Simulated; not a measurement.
## Calculated gradients around a point defect for ZrO2 with arsenic replacing O

Defect: arsenic replacing O, cell charge -1, 24 atoms; a supercell of ZrO2 (baddeleyite type, P2_1/c) built from an entry of the Crystallography Open Database (COD; perhaps a calculated or model structure), with the ions relaxed around the defect (PBE).

```yaml
crystal:
  lattice:
    - [-0.84776, 5.20230, 5.25516]
    - [4.30094, 0.00000, 5.25516]
    - [5.14870, 5.20230, 0.00000]
  atoms:
    - { symbol: Zr, position: [0.95386, 0.25281, 0.06457] }
    - { symbol: Zr, position: [0.49713, 0.72693, 0.51958] }
    - { symbol: Zr, position: [0.05732, 0.23700, 0.48995] }
    - { symbol: Zr, position: [0.57944, 0.72103, 0.94462] }
    - { symbol: Zr, position: [0.52112, 0.27741, 0.44127] }
    - { symbol: Zr, position: [0.00712, 0.79117, 0.95143] }
    - { symbol: Zr, position: [0.44529, 0.26826, 0.00185] }
    - { symbol: Zr, position: [0.95869, 0.77058, 0.49928] }
    - { symbol: O, position: [0.40428, 0.10091, 0.36574] }
    - { symbol: O, position: [0.91648, 0.59000, 0.84779] }
    - { symbol: O, position: [0.85281, 0.15593, 0.41449] }
    - { symbol: O, position: [0.36772, 0.65810, 0.87497] }
    - { symbol: O, position: [0.10182, 0.42865, 0.13681] }
    - { symbol: O, position: [0.60770, 0.91523, 0.62802] }
    - { symbol: O, position: [0.63170, 0.34875, 0.08783] }
    - { symbol: O, position: [0.13433, 0.85716, 0.61755] }
    - { symbol: As, position: [0.27309, 0.93104, 0.17915] }
    - { symbol: O, position: [0.80024, 0.52406, 0.56377] }
    - { symbol: O, position: [0.04332, 0.13175, 0.81388] }
    - { symbol: O, position: [0.62761, 0.57433, 0.27787] }
    - { symbol: O, position: [0.19918, 0.47123, 0.45277] }
    - { symbol: O, position: [0.69451, 0.98386, 0.92403] }
    - { symbol: O, position: [0.43972, 0.38823, 0.68864] }
    - { symbol: O, position: [0.88553, 0.89558, 0.21414] }
```

Atom numbers follow the list; atoms alike are taken as one site, whose name carries the number of the first.

The defect sits at fractional position (0.2731, 0.9310, 0.1792).

The numbers come from a DFT calculation (r2SCAN, plane waves and PAW, scalar-relativistic, 500 eV cutoff, Γ-centred 3×3×3 k-points, Fermi–Dirac smearing 0.01 eV, cell charge -1).

C_Q = eQV_zz/h, which is 24.18 MHz for Q = 1 b and V_zz = 10²¹ V/m²; η = (V_xx − V_yy)/V_zz.

Moments used: Q(75As) = 311.0 mb; Q(91Zr) = -176.0 mb; Q(17O) = -25.58 mb.

The last gradient column comes from a run on the pure host: its own cell of 12 atoms at the same lattice, r2SCAN, 5×5×5 k-points, ions relaxed with PBE. Small differences can come from the two k-meshes.

(1) List the sites by distance from the defect with their parameters.

## Answers

(1) The run is not spin-polarised.

| site | atoms alike | distance (Å) | V_zz (10²¹ V/m²) | η | C_Q (MHz) | V_zz (η) in the pure host |
| --- | --- | --- | --- | --- | --- | --- |
| As | 1 | 0.00 | 8.34 | 0.33 | 62.7 | O 0.99 (0.86) |
| Zr4 | 1 | 2.45 | -7.25 | 0.89 | 30.9 | 5.42 (0.13) |
| Zr1 | 1 | 2.50 | -9.35 | 0.39 | 39.8 | 5.42 (0.13) |
| O20 | 1 | 2.71 | -4.50 | 0.74 | 2.78 | 0.99 (0.86) |
| Zr7 | 1 | 2.71 | -5.81 | 0.92 | 24.7 | 5.42 (0.13) |
| Zr8 | 1 | 2.78 | 8.17 | 0.91 | -34.8 | 5.42 (0.13) |
| O9 | 1 | 2.78 | -2.43 | 0.65 | 1.50 | 1.13 (0.76) |
| O16 | 1 | 2.81 | -2.09 | 0.69 | 1.30 | 1.13 (0.76) |
| O11 | 1 | 2.90 | -2.10 | 0.89 | 1.30 | 1.13 (0.76) |
| O24 | 1 | 2.90 | -2.03 | 0.65 | 1.25 | 0.99 (0.86) |
| O13 | 1 | 2.91 | 1.29 | 0.22 | -0.799 | 1.13 (0.76) |
| O22 | 1 | 3.01 | -2.39 | 0.88 | 1.48 | 0.99 (0.86) |
| Zr5 | 1 | 3.79 | -9.99 | 0.66 | 42.5 | 5.42 (0.13) |
| O18 | 1 | 4.69 | 2.42 | 0.85 | -1.49 | 0.99 (0.86) |

The nearest sites are listed, then the nearest (where missing) and the farthest of each element: 14 of 24 sites, with |V_zz| up to 9.54 on the others.

Against the pure host, among the host's own atoms, the gradient tensor moves most on Zr4 at 2.45 Å, by 11.19 along its most changed direction (V_zz from 5.42 to -7.25); on O18, the farthest listed (4.69 Å), it moves by 1.53. On Zr1, O20, Zr7, O9, O16, O11, O24, O22 and Zr5 the largest value lies along another axis than in the host, so the two V_zz can't be compared directly.

The impurity has 6 Zr at 2.45–3.17 Å. It stands 1.0 Å off the host's site.

The defect repeats with the cell of 24 atoms, so it feels its images. O18 lies about as near to a second image as to the first, so V_zz and η there (zeros too) aren't those beside a lone defect. A uniform background compensates the cell's charge. Without spin–orbit coupling (the program notes it for Zr) the gradients can shift by some per cent, and by up to a factor of two, as the program warns. Where η is near 1 the sign of V_zz means little. At these positions the forces reach 0.2 eV/Å with r2SCAN.

The run took 4.1 min of wall time (4.1 min of CPU time) and 1.3 GiB at its peak, on 1 thread of Arm Neoverse V1 (aarch64; 8 cores open to the job, memory cap 3.0 GiB, no GPU), a shared host with a load of 0.8 a core.
